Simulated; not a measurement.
# HfZr2Te6: from a guess to a relaxed structure

The task: take a trial cell of HfZr2Te6 to zero force and stress, then test the end with a random kick.

Method: DFT PBE, scalar-relativistic, plane waves, PAW.

**1. The starting structure**

The structure is trigonal, space group P-31m (No. 162). The conventional cell has a = 6.894 Å, b = 6.894 Å, c = 7.113 Å, α = 90.00°, β = 90.00°, γ = 120.00°. Around Zr (site symmetry 32) lie 6 Te at 2.92 Å. Hf (site symmetry -3m) is surrounded by 6 Te at 2.90 Å. Te (site symmetry m) has 1 Hf at 2.90 Å and 2 Zr at 2.92 Å in its first shell of neighbours.

As a file:

```
Zr Hf Te
1.0
     6.89442    0.00000    0.00000
    -3.44721    5.97074    0.00000
     0.00000    0.00000    7.11338
Zr Hf Te
2 1 6
Direct
  0.33333 0.66667 0.00000
  0.66667 0.33333 0.00000
  0.00000 0.00000 0.00000
  0.66874 0.00000 0.74895
  0.33126 0.33126 0.74895
  0.00000 0.66874 0.74895
  0.33126 0.00000 0.25105
  0.00000 0.33126 0.25105
  0.66874 0.66874 0.25105
```

The start is the relaxed end of an invented cell (made as: elements ordered on the sites of the ZrTe2 type, Hf/Zr on Zr (P-31m, No. 162)), taken up again for a closer look.

**2. A first look at the guess**

Contents of input.yaml:

```yaml
crystal:
  lattice:
    - [6.8944168, 0.0, 0.0]
    - [-3.4472084, 5.9707401, 0.0]
    - [0.0, 0.0, 7.1133821]
  atoms:
    - { symbol: Zr, position: [0.3333333, 0.6666667, 0.0] }
    - { symbol: Zr, position: [0.6666667, 0.3333333, 0.0] }
    - { symbol: Hf, position: [0.0, 0.0, 0.0] }
    - { symbol: Te, position: [0.668741, 0.0, 0.748954] }
    - { symbol: Te, position: [0.331259, 0.331259, 0.748954] }
    - { symbol: Te, position: [0.0, 0.668741, 0.748954] }
    - { symbol: Te, position: [0.331259, 0.0, 0.251046] }
    - { symbol: Te, position: [0.0, 0.331259, 0.251046] }
    - { symbol: Te, position: [0.668741, 0.668741, 0.251046] }
basis:
  ecutwfc: 420
kpoints:
  mp_grid: { grid: [3, 3, 4] }
hamiltonian:
  xc: pbe
scf:
  occupations: { method: gaussian, width: 0.1 }
  lower_state_search: "off"
output:
  forces: true
  stress: true
  eigenvalues: true
```

The run is started by

```console
> dft run input.yaml --threads 4 --pin off --max-ram 8192MiB --backend cpu --events-out ev --progress --plain --runs-dir out
```

Output, cut to the lines that bear on the results:

```text
Warning: RAYON_NUM_THREADS=4 ignored (pool sized by the plan → 4); use --threads N
[...]
Pseudopotentials: kind: paw
Pseudopotential: Zr, paw, valence charge 12, recommended cutoff 420 eV (normal), Zr.paw
Pseudopotential: Hf, paw, valence charge 26, recommended cutoff 420 eV (normal), Hf.paw
Pseudopotential: Te, paw, valence charge 16, recommended cutoff 420 eV (normal), Te.paw
Functional definition: PBE
[...]
Crystal: 9 atoms, lattice volume = 292.821 Å³
Basis set: ecut = 420 eV, 5747 PW (Γ), exchange–correlation on 96×96×96 points (8 copies of the dense FFT grid, shifted against one another)
Bands: 88, of which v1, the nominal top of the filled ones, is band 73 counted from 1 (72 counted from 0)
Symmetry: 12 space group operations
Space group: P-31m (ITA 162), of the structure as read, at distance tolerance 6.6e-5 Å
k-points: 10 of 36
[...]
SCF iter   1: F=—  HF=-65976.651784 eV  |F-HF|=—  |Δ(HF+E_count)|=         —  Δρ=2.36e-3  dr2=2.50e-2  ethr=1.77e-3  ⟨swp⟩=6.1  Hψ=3156  notcnv=0
[...]
SCF iter   7: F=-65976.650653 eV  HF=-65976.650653 eV  |F-HF|=5.18e-8  |Δ(HF+E_count)|=   5.78e-8  Δρ=3.39e-6  dr2=7.32e-8  ethr=6.85e-11  ⟨swp⟩=8.0  Hψ=3667  notcnv=0
[...]
SCF converged after 7 iterations
Free energy (F): -65976.650653 eV
[...]
E sigma→0 (E₀):  -65976.640910 eV
Entropy (-TS):   -0.019486 eV (-2.165 meV/atom)
Fermi energy:    9.338504 eV
[...]
--- Forces (eV/Å), atoms counted from 1 ---
  atom   1  Zr     0.00000000     0.00000000     0.00000000
  atom   2  Zr     0.00000000    -0.00000000     0.00000000
  atom   3  Hf     0.00000000     0.00000000     0.00000000
  atom   4  Te     0.02556381    -0.00000000    -0.05128742
  atom   5  Te    -0.01278190    -0.02213891    -0.05128742
  atom   6  Te    -0.01278190     0.02213891    -0.05128742
  atom   7  Te    -0.02556381    -0.00000000     0.05128742
  atom   8  Te     0.01278190    -0.02213891     0.05128742
[...]
--- Stress (GPa, compression-positive) ---
       -0.584108       0.000000      -0.000000
        0.000000      -0.584108       0.000000
       -0.000000       0.000000       0.371729
  P = ⅓ Tr σ = -0.2655 GPa (-2.655 kbar)
--- Band table (eV; the first three rows and the last of 10) ---
[...]
```

It took 3.6 s on 4 threads of Arm Neoverse V1, shared host; peak memory 0.98 GiB.

From the probe: pressure -0.3 GPa, largest force 0.06 eV/Å, gap on this mesh none (metal). The relaxation goes to the converged mesh at once.

**3. Spin check on a coarse mesh**

Edit input.yaml of step 2 so:

```diff
@@ -6,4 +6,4 @@
   atoms:
-    - { symbol: Zr, position: [0.3333333, 0.6666667, 0.0] }
-    - { symbol: Zr, position: [0.6666667, 0.3333333, 0.0] }
+    - { symbol: Zr, position: [0.3333333, 0.6666667, 0.0], spin: 1.0 }
+    - { symbol: Zr, position: [0.6666667, 0.3333333, 0.0], spin: 1.0 }
     - { symbol: Hf, position: [0.0, 0.0, 0.0] }
@@ -28 +28,4 @@
   eigenvalues: true
+  populations: true
+magnetization:
+  spin_polarized: true
```

The run is started by

```console
> dft run input.yaml --threads 4 --pin off --max-ram 8192MiB --backend cpu --events-out ev --progress --plain --runs-dir out
```

Output, cut to the lines that bear on the results:

```text
[...]
SCF converged after 18 iterations
Magnetization: -0.0000 μB (73.0000 up, 73.0000 down)
Absolute magnetization: 0.0001 μB (∫|ρ↑−ρ↓|, with the PAW one-centre terms)
Spin contamination: 0.0000 ħ² per cell (⟨S²⟩ above its minimum at these occupations)
[...]
Free energy (F): -65976.650653 eV
[...]
E sigma→0 (E₀):  -65976.640910 eV
Entropy (-TS):   -0.019486 eV (-2.165 meV/atom)
Fermi energy:    9.338540 eV
[...]
--- Forces (eV/Å), atoms counted from 1 ---
  atom   1  Zr    -0.00000000     0.00000000     0.00000000
  atom   2  Zr    -0.00000000    -0.00000000     0.00000000
  atom   3  Hf     0.00000000     0.00000000     0.00000000
  atom   4  Te     0.02559362     0.00000000    -0.05127726
  atom   5  Te    -0.01279681    -0.02216472    -0.05127726
  atom   6  Te    -0.01279681     0.02216472    -0.05127726
  atom   7  Te    -0.02559362     0.00000000     0.05127726
  atom   8  Te     0.01279681    -0.02216472     0.05127726
[...]
--- Stress (GPa, compression-positive) ---
       -0.583893      -0.000000      -0.000000
       -0.000000      -0.583893       0.000000
       -0.000000       0.000000       0.371820
  P = ⅓ Tr σ = -0.2653 GPa (-2.653 kbar)
--- Band table (eV; the first three rows and the last of 20) ---
[...]
--- Löwdin populations: 9 sites ---
  site symbol       q [e]    m [muB]
     0     Zr     11.5486    -0.0000
     1     Zr     11.5486    -0.0000
     2     Hf     25.6070    -0.0000
     3     Te     16.1395     0.0000
     4     Te     16.1395     0.0000
     5     Te     16.1395     0.0000
     6     Te     16.1395     0.0000
     7     Te     16.1395     0.0000
     8     Te     16.1395     0.0000
  spilling = 0.003141 (of n_electrons = 146.000000)
```

It took 15 s on 4 threads of Arm Neoverse V1, shared host; peak memory 1.1 GiB.

Per atom:

```csv
atom,Löwdin electrons
Zr1,11.55
Zr2,11.55
Hf3,25.61
Te4,16.14
Te5,16.14
Te6,16.14
Te7,16.14
Te8,16.14
Te9,16.14
```

The Löwdin counts miss 0.46 of the 146 electrons, which the atomic orbitals do not span, so they are no charges.

The same cell is solved with trial moments on Zr. The largest site moment that stays is 0.00 μB and the cell's total 0.00 μB. The workflow keeps spin only above 0.25 μB on a site, so the next run goes without spin.

**4. Final relaxation**

Contents of input.yaml:

```yaml
crystal:
  lattice:
    - [6.8944168, 0.0, 0.0]
    - [-3.4472084, 5.9707401, 0.0]
    - [0.0, 0.0, 7.1133821]
  atoms:
    - { symbol: Zr, position: [0.3333333, 0.6666667, 0.0] }
    - { symbol: Zr, position: [0.6666667, 0.3333333, 0.0] }
    - { symbol: Hf, position: [0.0, 0.0, 0.0] }
    - { symbol: Te, position: [0.668741, 0.0, 0.748954] }
    - { symbol: Te, position: [0.331259, 0.331259, 0.748954] }
    - { symbol: Te, position: [0.0, 0.668741, 0.748954] }
    - { symbol: Te, position: [0.331259, 0.0, 0.251046] }
    - { symbol: Te, position: [0.0, 0.331259, 0.251046] }
    - { symbol: Te, position: [0.668741, 0.668741, 0.251046] }
basis:
  ecutwfc: 420
kpoints:
  mp_grid: { grid: [6, 6, 6] }
hamiltonian:
  xc: pbe
scf:
  occupations: { method: gaussian, width: 0.1 }
output:
  forces: true
  stress: true
  eigenvalues: true
  write_density: true
  write_potential: true
  elf: true
  volumetric_format: npy
relax:
  adjacent_minimum: "off"
  f_tol: 0.01
  max_steps: 80
  cell: { stress_tol: 0.05 }
```

The run is started by

```console
> dft run input.yaml --threads 4 --pin off --max-ram 8192MiB --backend cpu --events-out ev --progress --plain --runs-dir out
```

Output, cut to the lines that bear on the results:

```text
Warning: RAYON_NUM_THREADS=4 ignored (pool sized by the plan → 4); use --threads N
[...]
Pseudopotentials: kind: paw
Pseudopotential: Zr, paw, valence charge 12, recommended cutoff 420 eV (normal), Zr.paw
Pseudopotential: Hf, paw, valence charge 26, recommended cutoff 420 eV (normal), Hf.paw
Pseudopotential: Te, paw, valence charge 16, recommended cutoff 420 eV (normal), Te.paw
Functional definition: PBE
[...]
Crystal: 9 atoms, lattice volume = 292.821 Å³
Basis set: ecut = 420 eV, 5747 PW (Γ), exchange–correlation on 96×96×96 points (8 copies of the dense FFT grid, shifted against one another)
Bands: 88, of which v1, the nominal top of the filled ones, is band 73 counted from 1 (72 counted from 0)
Symmetry: 12 space group operations
Space group: P-31m (ITA 162), of the structure as read, at distance tolerance 6.6e-5 Å
k-points: 34 of 216
[...]
--- Band table (eV; the first three rows and the last of 34) ---
[...]
--- Relaxed structure (1 steps of the walk, 1 accepted, 1 SCFs on fresh bases) ---
  F+E_penalty+E_count = -65976.62335008 eV   max|allowed force component| = 5.882e-3 eV/Å   (the final SCF, on the basis selected at the relaxed cell)
  cell:  # Å, volume = 292.8207 Å³
    - [6.894416803996293, 0.0, 0.0]
    - [-3.4472084019981466, 5.970740096539109, 0.0]
    - [0.0, 0.0, 7.1133821]
  atoms:
    - { symbol: Zr, position: [0.33333333333333326, 0.6666666666666665, 0.0] }
    - { symbol: Zr, position: [0.6666666666666666, 0.33333333333333326, 0.0] }
    - { symbol: Hf, position: [0.0, 0.0, 0.0] }
    - { symbol: Te, position: [0.668741, 0.0, 0.7489539999999998] }
    - { symbol: Te, position: [0.331259, 0.33125899999999997, 0.7489539999999998] }
    - { symbol: Te, position: [0.0, 0.668741, 0.7489539999999998] }
    - { symbol: Te, position: [0.3312590000000001, 0.0, 0.25104599999999994] }
    - { symbol: Te, position: [-5.551115123125783e-17, 0.33125899999999997, 0.25104599999999994] }
    - { symbol: Te, position: [0.668741, 0.668741, 0.25104599999999994] }
```

Wall time 29 s (4 threads of Arm Neoverse V1, shared host); peak memory 1.3 GiB.

Step by step:

| step | energy from step 1 (eV/cell) | largest force component (eV/Å) | pressure (GPa) | volume (Å³) |
| --- | --- | --- | --- | --- |
| 1 | 0.0000 | 0.0059 | 0.02 | 292.82 |
| 2 | 0.0000 | 0.0059 | 0.02 | 292.82 |

Step 1 is the start. Step 2 repeats the geometry before it on a plane-wave basis chosen anew for that cell, so its energy need not be comparable with the rows above.

|  | before | after | change |
| --- | --- | --- | --- |
| a (Å) | 6.894 | 6.894 | 0.0 % |
| b (Å) | 6.894 | 6.894 | 0.0 % |
| c (Å) | 7.113 | 7.113 | 0.0 % |
| volume (Å³/atom) | 32.54 | 32.54 | 0.0 % |
| shortest distance (Å) | 2.899 | 2.899 | 0.0 % |
| space group (0.01 Å) | P-31m | P-31m | same |

Forces and stress were held to the start's 12 operations: a distortion of lower symmetry was not tested.

Density in a lattice plane of the grid's cell (edges 6.89 and 7.11 Å, at 0.000 of the third edge), which holds Hf and Te.

Ten even steps from '0' (0.01 e/Å³) to '9' (35.47 e/Å³):
```
531000000000000000000014
100000000000000000000000
000000000000000000000000
000000000000000222000000
000000000000001343100000
000000000000000222000000
000000000000000000000000
000000000000000000000000
000000000000000000000000
000000000000000000000000
000000000000000000000000
000000000000000000000000
000000000000000000000000
000000022200000000000000
000000134310000000000000
000000022200000000000000
000000000000000000000000
100000000000000000000000
541000000000000000000013
962000000000000000000026
```
Columns run along the first of these edges and rows up along the second, over one cell in 24 and 20 even steps from the bottom left corner. Atoms in the plane (fractional): Hf at (0.00, 0.00), Te at (0.67, 0.75), Te at (0.33, 0.25).

ELF in the same plane.

Values, 12 rows by 12 columns:
```
0.79 0.53 0.07 0.10 0.09 0.18 0.52 0.65 0.56 0.65 0.32 0.58
0.07 0.09 0.18 0.12 0.06 0.26 0.64 0.43 0.21 0.43 0.69 0.18
0.09 0.19 0.17 0.09 0.02 0.26 0.58 0.22 0.26 0.20 0.61 0.43
0.06 0.09 0.08 0.04 0.02 0.17 0.65 0.51 0.24 0.49 0.68 0.28
0.02 0.02 0.02 0.02 0.02 0.04 0.45 0.75 0.72 0.76 0.59 0.08
0.00 0.01 0.05 0.25 0.42 0.20 0.05 0.20 0.42 0.25 0.05 0.01
0.02 0.08 0.59 0.76 0.72 0.75 0.45 0.04 0.02 0.02 0.02 0.02
0.06 0.28 0.68 0.49 0.24 0.51 0.65 0.17 0.02 0.04 0.08 0.09
0.09 0.43 0.61 0.20 0.26 0.22 0.58 0.26 0.02 0.09 0.17 0.19
0.07 0.18 0.69 0.43 0.21 0.43 0.64 0.26 0.06 0.12 0.18 0.09
0.79 0.58 0.32 0.65 0.56 0.65 0.52 0.18 0.09 0.10 0.07 0.53
0.75 0.81 0.12 0.28 0.38 0.33 0.27 0.33 0.38 0.28 0.12 0.81
```
Columns run along the first of these edges and rows up along the second, over one cell in 12 and 12 even steps from the bottom left corner. Atoms in the plane (fractional): Hf at (0.00, 0.00), Te at (0.67, 0.75), Te at (0.33, 0.25).

Both are smooth fields of the valence electrons: close to the nuclei they are not physical.

The highest ELF values outside the cores: 0.79 beside Te, off the lines to its neighbours, 1.4 Å from Te.

**5. A further run, with the input changed**

Contents of input.yaml:

```yaml
crystal:
  lattice:
    - [6.894416804, 0.0, 0.0]
    - [-3.447208402, 5.9707400965, 0.0]
    - [0.0, 0.0, 7.1133821]
  atoms:
    - { symbol: Zr, position: [0.3333333333, 0.6666666667, 0.0] }
    - { symbol: Zr, position: [0.6666666667, 0.3333333333, 0.0] }
    - { symbol: Hf, position: [0.0, 0.0, 0.0] }
    - { symbol: Te, position: [0.668741, 0.0, 0.748954] }
    - { symbol: Te, position: [0.331259, 0.331259, 0.748954] }
    - { symbol: Te, position: [0.0, 0.668741, 0.748954] }
    - { symbol: Te, position: [0.331259, 0.0, 0.251046] }
    - { symbol: Te, position: [0.0, 0.331259, 0.251046] }
    - { symbol: Te, position: [0.668741, 0.668741, 0.251046] }
basis:
  ecutwfc: 420
kpoints:
  mp_grid: { grid: [6, 6, 6] }
hamiltonian:
  xc: pbe
scf:
  occupations: { method: gaussian, width: 0.1 }
  mixing: { algorithm: msr1, beta: 0.5, ndim: 8 }
output:
  forces: true
  eigenvalues: true
  stress: true
total_charge: -1
```

The run is started by

```console
> dft run input.yaml --threads 4 --pin off --max-ram 8192MiB --backend cpu --events-out ev --progress --plain --runs-dir out
```

Output, cut to the lines that bear on the results:

```text
Warning: RAYON_NUM_THREADS=4 ignored (pool sized by the plan → 4); use --threads N
[...]
Pseudopotentials: kind: paw
Pseudopotential: Zr, paw, valence charge 12, recommended cutoff 420 eV (normal), Zr.paw
Pseudopotential: Hf, paw, valence charge 26, recommended cutoff 420 eV (normal), Hf.paw
Pseudopotential: Te, paw, valence charge 16, recommended cutoff 420 eV (normal), Te.paw
Functional definition: PBE
[...]
Crystal: 9 atoms, lattice volume = 292.821 Å³
Basis set: ecut = 420 eV, 5747 PW (Γ), exchange–correlation on 96×96×96 points (8 copies of the dense FFT grid, shifted against one another)
Bands: 89, of which v1, the nominal top of the filled ones, is band 74 counted from 1 (73 counted from 0)
Symmetry: 12 space group operations
Space group: P-31m (ITA 162), of the structure as read, at distance tolerance 6.6e-5 Å
k-points: 34 of 216
[...]
SCF converged after 9 iterations
Free energy (F): -65967.199119 eV
[...]
E sigma→0 (E₀):  -65967.189710 eV
Entropy (-TS):   -0.018818 eV (-2.091 meV/atom)
Fermi energy:    9.594224 eV
[...]
--- Forces (eV/Å), atoms counted from 1 ---
  atom   1  Zr     0.00000000    -0.00000000    -0.00000000
  atom   2  Zr     0.00000000     0.00000000     0.00000000
  atom   3  Hf    -0.00000000     0.00000000     0.00000000
  atom   4  Te     0.02131544     0.00000000    -0.03640231
  atom   5  Te    -0.01065772    -0.01845971    -0.03640231
  atom   6  Te    -0.01065772     0.01845971    -0.03640231
  atom   7  Te    -0.02131544    -0.00000000     0.03640231
  atom   8  Te     0.01065772    -0.01845971     0.03640231
[...]
--- Stress (GPa, compression-positive) ---
       -1.056665       0.000000       0.000000
       -0.000000      -1.056665      -0.000000
        0.000000      -0.000000      -0.249164
  P = ⅓ Tr σ = -0.7875 GPa (-7.875 kbar)
--- Band table (eV; the first three rows and the last of 34) ---
[...]
```

It took 13 s on 4 threads of Arm Neoverse V1, shared host; peak memory 1.2 GiB.

**6. Checking the result**

The program finished normally. That alone doesn't make the input a sound one.

The suspect setting: total_charge is -1. The net charge is not the one intended, so the run treats another number of electrons.

To undo it: delete total_charge (the default then holds).

```csv
run,ending,energy change,pressure (GPa),gap (eV),force (eV/Å),cycles,time
step 4,converged,-,0.0,0.00,0.01,-,29 s
altered,converged,not comparable,-0.8,0.00,0.04,9,13 s
```

A change of charge puts the total energy on another scale; the pressure goes from 0.0 to -0.8 GPa and the largest force goes from 0.01 to 0.04 eV/Å. A charged periodic cell is neutralised by a uniform background, so its energy and pressure also depend on the cell's size.

**7. Kick test: the unmoved cell on a coarse mesh**

Contents of input.yaml:

```yaml
crystal:
  lattice:
    - [6.894416804, 0.0, 0.0]
    - [-3.447208402, 5.9707400965, 0.0]
    - [0.0, 0.0, 7.1133821]
  atoms:
    - { symbol: Zr, position: [0.3333333333, 0.6666666667, 0.0] }
    - { symbol: Zr, position: [0.6666666667, 0.3333333333, 0.0] }
    - { symbol: Hf, position: [0.0, 0.0, 0.0] }
    - { symbol: Te, position: [0.668741, 0.0, 0.748954] }
    - { symbol: Te, position: [0.331259, 0.331259, 0.748954] }
    - { symbol: Te, position: [1.0, 0.668741, 0.748954] }
    - { symbol: Te, position: [0.331259, 0.0, 0.251046] }
    - { symbol: Te, position: [1.0, 0.331259, 0.251046] }
    - { symbol: Te, position: [0.668741, 0.668741, 0.251046] }
basis:
  ecutwfc: 420
kpoints:
  mp_grid: { grid: [6, 6, 4] }
hamiltonian:
  xc: pbe
scf:
  occupations: { method: gaussian, width: 0.2 }
  lower_state_search: "off"
output:
  forces: true
  stress: true
  eigenvalues: true
```

The run is started by

```console
> dft run input.yaml --threads 4 --pin off --max-ram 8192MiB --backend cpu --events-out ev --progress --plain --runs-dir out
```

Output, cut to the lines that bear on the results:

```text
Warning: RAYON_NUM_THREADS=4 ignored (pool sized by the plan → 4); use --threads N
[...]
Pseudopotentials: kind: paw
Pseudopotential: Zr, paw, valence charge 12, recommended cutoff 420 eV (normal), Zr.paw
Pseudopotential: Hf, paw, valence charge 26, recommended cutoff 420 eV (normal), Hf.paw
Pseudopotential: Te, paw, valence charge 16, recommended cutoff 420 eV (normal), Te.paw
Functional definition: PBE
[...]
Crystal: 9 atoms, lattice volume = 292.821 Å³
Basis set: ecut = 420 eV, 5747 PW (Γ), exchange–correlation on 96×96×96 points (8 copies of the dense FFT grid, shifted against one another)
Bands: 88, of which v1, the nominal top of the filled ones, is band 73 counted from 1 (72 counted from 0)
Symmetry: 12 space group operations
Space group: P-31m (ITA 162), of the structure as read, at distance tolerance 6.6e-5 Å
k-points: 24 of 144
[...]
SCF converged after 7 iterations
Free energy (F): -65976.637442 eV
[...]
E sigma→0 (E₀):  -65976.614730 eV
Entropy (-TS):   -0.045423 eV (-5.047 meV/atom)
Fermi energy:    9.207722 eV
[...]
--- Forces (eV/Å), atoms counted from 1 ---
  atom   1  Zr    -0.00000000    -0.00000000    -0.00000000
  atom   2  Zr     0.00000000     0.00000000     0.00000000
  atom   3  Hf     0.00000000    -0.00000000     0.00000000
  atom   4  Te     0.00412175     0.00000000    -0.01783518
  atom   5  Te    -0.00206087    -0.00356954    -0.01783518
  atom   6  Te    -0.00206087     0.00356954    -0.01783518
  atom   7  Te    -0.00412175    -0.00000000     0.01783518
  atom   8  Te     0.00206087    -0.00356954     0.01783518
[...]
--- Stress (GPa, compression-positive) ---
       -0.046713       0.000000      -0.000000
        0.000000      -0.046713      -0.000000
       -0.000000      -0.000000       0.077502
  P = ⅓ Tr σ = -0.0053 GPa (-0.053 kbar)
--- Band table (eV; the first three rows and the last of 24) ---
[...]
```

It took 7.4 s on 4 threads of Arm Neoverse V1, shared host; peak memory 1.1 GiB.

The cell holds 9 atoms.

[end of part 1 of 2]
